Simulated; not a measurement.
# YPt₃ in the AuCu3-type structure

The computed numbers are results of PBE, scalar-relativistic (no spin polarisation) in a plane-wave PAW code at 420 eV, Γ-centred 8×8×8 mesh, 0.05 eV Gaussian smearing; PAW files: the program's generated set soft_2.

```cif
data_structure
_symmetry_space_group_name_H-M 'Pm-3m'
_symmetry_Int_Tables_number 221
_cell_length_a 4.1238
_cell_length_b 4.1238
_cell_length_c 4.1238
_cell_angle_alpha 90.000
_cell_angle_beta 90.000
_cell_angle_gamma 90.000
_cell_volume 70.13
loop_
_atom_site_label
_atom_site_type_symbol
_atom_site_symmetry_multiplicity
_atom_site_Wyckoff_symbol
_atom_site_fract_x
_atom_site_fract_y
_atom_site_fract_z
_atom_site_occupancy
Y1 Y 1 a 0.00000 0.00000 0.00000 1
Pt1 Pt 3 c 0.00000 0.50000 0.50000 1
```

The start was a prototype's sites filled with these elements; the Crystallography Open Database holds the compound in this structure.

Question: Which orbitals carry the states at the Fermi level, and how many states are there?

Answer: Within 0.1 eV of it: Pt 5d 81 %, Y 4d 9 % (shares among the projected shells). The density of states at the Fermi level is about 3.2 states/eV per cell, averaged over 0.3 eV.

Density of states (tetrahedra, averaged over 0.4 eV; states/eV per cell of 4 atoms; energy in eV from the Fermi level):

```tsv
E (eV)	DOS
-6.45	0.6
-6.05	0.9
-5.65	2.1
-5.25	2.0
-4.85	5.8
-4.45	7.0
-4.05	5.9
-3.65	5.9
-3.25	5.6
-2.85	7.4
-2.45	7.6
-2.05	8.8
-1.65	8.2
-1.25	4.3
-0.85	3.9
-0.45	3.4
-0.05	3.4
0.35	1.0
0.75	0.2
1.15	0.1
1.55	0.8
1.95	3.7
2.35	2.9
2.75	4.2
3.15	4.0
3.55	1.6
3.95	1.1
```

The calculation's cell holds 65 valence electrons, an odd number. Without magnetic order each band takes two, so one stays part-filled and the crystal must be a metal. (Only strong correlation, outside this picture, could make a Mott insulator of it.)

No spin–orbit coupling, a notable omission for heavy elements. The relaxed cell is 4 % larger in volume than the cell of this structure in the Crystallography Open Database (16.84 Å³/atom, 1973).

Timing: the PBE single point behind this (4 atoms in its input) took 26 s of wall time on 2 threads of Intel Xeon at 2.7 GHz, with a peak memory of 0.5 GiB. Command: `dft run input.yaml --threads 2 --pin off --max-ram 2662MiB --backend cpu --events-out ev --progress --plain --runs-dir out`. The host was shared, so the time is rough. The program was a development build.
